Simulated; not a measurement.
A 12-atom cell of ZrSnO4 built on tetragonal HfO2 (relaxed group P2_1/m) (no longer in that coordination) was put through the program (plane waves). It starts from the PBE relaxation's end cell.

The cell given to it:
```
CELL_PARAMETERS angstrom
5.49093 0.00000 -0.57604
0.00000 3.51066 0.00000
-0.79258 0.00000 7.58840
ATOMIC_POSITIONS crystal
Zr 0.26274 0.25000 0.08676
Zr 0.73726 0.75000 0.91324
O 0.43365 0.25000 0.86612
O 0.56635 0.75000 0.13388
O 0.08114 0.75000 0.11424
O 0.91886 0.25000 0.88576
Sn 0.26906 0.25000 0.58971
Sn 0.73094 0.75000 0.41029
O 0.42727 0.25000 0.36749
O 0.57273 0.75000 0.63251
O 0.08435 0.75000 0.62022
O 0.91565 0.25000 0.37978
```

Abridged output:
```
Pseudopotential: Zr, paw, valence charge 12, recommended cutoff 500 eV (meta_gga)
Pseudopotential: O, paw, valence charge 6, recommended cutoff 500 eV (meta_gga)
Pseudopotential: Sn, paw, valence charge 14, recommended cutoff 500 eV (meta_gga)
Functional definition: r2SCAN
Crystal: 12 atoms, lattice volume = 144.677 Å³
Basis set: ecut = 500 eV, 3667 PW (Γ)
Bands: 62, of which v1, the nominal top of the filled ones, is band 50 counted from 1 (49 counted from 0)
Symmetry: 4 space group operations
Space group: P21/m (ITA 11)
k-points: 40 of 96
preconditioner: auto → Resta (q_TF=auto, 2.565 Å⁻¹)  ε∞=3.7  [insulator: Δε(μ)=3.159 eV  σ=0.020 eV  ℏωp=30.2 eV]
SCF 1 converged in 8 iterations: F = -25027.622120 eV  dr2 = 5.50e-8
relax step 1: F+E_penalty+E_count = -25027.62212022 eV  max|allowed force component| = 2.418e-1 eV/Å  Δτ_max = 0.0000 Å  P = -5.854 GPa  Ω = 144.677 Å³
SCF 2 converged in 7 iterations: F = -25027.710238 eV  dr2 = 3.46e-7
relax step 2: F+E_penalty+E_count = -25027.71023826 eV  max|allowed force component| = 7.902e-2 eV/Å  Δτ_max = 0.0332 Å  P = +1.225 GPa  Ω = 139.091 Å³
SCF 3 converged in 5 iterations: F = -25027.713831 eV  dr2 = 1.04e-6
relax step 3: F+E_penalty+E_count = -25027.71383060 eV  max|allowed force component| = 6.326e-2 eV/Å  Δτ_max = 0.0135 Å  P = +0.014 GPa  Ω = 140.072 Å³
SCF 4 converged in 5 iterations: F = -25027.714630 eV  dr2 = 7.20e-8
relax step 4: F+E_penalty+E_count = -25027.71463039 eV  max|allowed force component| = 4.117e-2 eV/Å  Δτ_max = 0.0027 Å  P = -0.121 GPa  Ω = 140.130 Å³
SCF 5 converged in 6 iterations: F = -25027.714213 eV  dr2 = 9.57e-8
relax step 5: F+E_penalty+E_count = -25027.71421344 eV  max|allowed force component| = 1.525e-1 eV/Å  Δτ_max = 0.0066 Å  P = -0.120 GPa  Ω = 140.075 Å³  (rejected)
SCF 6 converged in 9 iterations: F = -25027.715065 eV  dr2 = 1.60e-11
relax step 6: F+E_penalty+E_count = -25027.71506473 eV  max|allowed force component| = 1.147e-2 eV/Å  Δτ_max = 0.0032 Å  P = -0.031 GPa  Ω = 140.062 Å³
SCF 7 converged in 6 iterations: F = -25027.715127 eV  dr2 = 2.94e-8
relax step 7: F+E_penalty+E_count = -25027.71512680 eV  max|allowed force component| = 2.255e-2 eV/Å  Δτ_max = 0.0048 Å  P = +0.033 GPa  Ω = 140.120 Å³
SCF 8 converged in 5 iterations: F = -25027.715211 eV  dr2 = 3.12e-8
relax step 8: F+E_penalty+E_count = -25027.71521051 eV  max|allowed force component| = 1.462e-2 eV/Å  Δτ_max = 0.0023 Å  P = +0.011 GPa  Ω = 140.094 Å³
SCF 9 converged in 5 iterations: F = -25027.715227 eV  dr2 = 9.17e-9
relax step 9: F+E_penalty+E_count = -25027.71522702 eV  max|allowed force component| = 6.248e-3 eV/Å  Δτ_max = 0.0009 Å  P = -0.014 GPa  Ω = 140.097 Å³
SCF 10 converged in 6 iterations: F = -25027.715240 eV  dr2 = 1.18e-9
relax step 10: F+E_penalty+E_count = -25027.71523953 eV  max|allowed force component| = 1.118e-2 eV/Å  Δτ_max = 0.0009 Å  P = +0.024 GPa  Ω = 140.066 Å³  (rejected)
SCF 11 converged in 7 iterations: F = -25027.715238 eV  dr2 = 2.55e-11
relax step 11: F+E_penalty+E_count = -25027.71523838 eV  max|allowed force component| = 1.146e-3 eV/Å  Δτ_max = 0.0003 Å  P = -0.000 GPa  Ω = 140.085 Å³
SCF 12 converged in 6 iterations: F = -25027.712182 eV  dr2 = 3.29e-11
relax step 12: F+E_penalty+E_count = -25027.71218185 eV  max|allowed force component| = 1.264e-3 eV/Å  Δτ_max = 0.0000 Å  P = +0.015 GPa  Ω = 140.085 Å³  (SCF on a basis re-selected at this cell)
SCF converged after 6 iterations
Free energy (F): -25027.712182 eV
Fermi energy:    11.401645 eV
--- Per-component energies (eV) ---
  E_band       = -341.328190
  E_kinetic    = 2463.901393
  E_local      = -5226.242344
  E_nonlocal   = 470.445371
  E_hartree    = 2277.731660
  E_xc         = -1647.202072
  E_vxc        = -1475.770389
  E_paw        = -15563.395833
  E_vpaw       = -1220.294902
  E_vtau       = 91.161011
  E_ewald      = -7803.844161
  E_core_change = 0.885629
--- Forces (eV/Å), atoms counted from 1 ---
  atom   1  Zr    -0.00126      0.00000      0.00010
  atom   2  Zr      0.00126      0.00000    -0.00010
  atom   3  O       0.00012      0.00000      0.00033
  atom   4  O     -0.00012      0.00000    -0.00033
  atom   5  O       0.00033      0.00000      0.00026
  atom   6  O     -0.00033      0.00000    -0.00026
  atom   7  Sn    -0.00001      0.00000    -0.00002
  atom   8  Sn      0.00001      0.00000      0.00002
  atom   9  O     -0.00037      0.00000      0.00003
  atom  10  O       0.00037      0.00000    -0.00003
  atom  11  O     -0.00050      0.00000      0.00010
  atom  12  O       0.00050      0.00000    -0.00010
--- Stress (GPa, compression-positive) ---
        0.013538       0.000000      -0.000283
        0.000000       0.015208       0.000000
       -0.000284       0.000000       0.015565
  P = ⅓ Tr σ = 0.0148 GPa (0.148 kbar)
--- Relaxed structure (11 steps of the walk, 9 accepted, 1 SCFs on fresh bases) ---
  F+E_penalty+E_count = -25027.71218185 eV   max|allowed force component| = 1.264e-3 eV/Å
  cell:  # Å, volume = 140.0852 Å³
    - [5.420647, 0.000000, -0.545196]
    - [0.000000, 3.480182, 0.000000]
    - [-0.748973, 0.000000, 7.501061]
  atoms:
    - { symbol: Zr, position: [0.262839, 0.250000, 0.089543] }
    - { symbol: Zr, position: [0.737161, 0.750000, 0.910457] }
    - { symbol: O, position: [0.433993, 0.250000, 0.865012] }
    - { symbol: O, position: [0.566007, 0.750000, 0.134988] }
    - { symbol: O, position: [0.077655, 0.750000, 0.117029] }
    - { symbol: O, position: [0.922345, 0.250000, 0.882971] }
    - { symbol: Sn, position: [0.267646, 0.250000, 0.590768] }
    - { symbol: Sn, position: [0.732354, 0.750000, 0.409232] }
    - { symbol: O, position: [0.428919, 0.250000, 0.369585] }
    - { symbol: O, position: [0.571081, 0.750000, 0.630415] }
    - { symbol: O, position: [0.083269, 0.750000, 0.619705] }
    - { symbol: O, position: [0.916731, 0.250000, 0.380295] }
```

Problem. Reconstruct the input.

Solution.
```yaml
crystal:
  # lattice and atoms as above
kpoints:
  mp_grid: { grid: [4, 6, 4] }
hamiltonian:
  xc: r2scan
scf:
  occupations: { method: fermi_dirac, width: 0.02 }
relax:
  f_tol: 0.005
  cell: {}
```
The term E_vtau belongs to a meta-GGA, which reads the kinetic-energy density. The relax steps with a changing cell volume need the relax block with cell. Not every key shows in the log; this is the file that was used, less any keys that only write grids.

Problem. What wall time did it need on 1 × NVIDIA H100 80GB HBM3 with 2 threads of AMD EPYC 7R13 Processor (Zen 3), with other jobs on the host, load about 1.4 per core, and how much host memory at the peak?

Solution. About 42 s, with a peak of 1.3 GiB.

The structure was generated, not taken from experiment, and needn't be the ground state; spin polarisation is off.
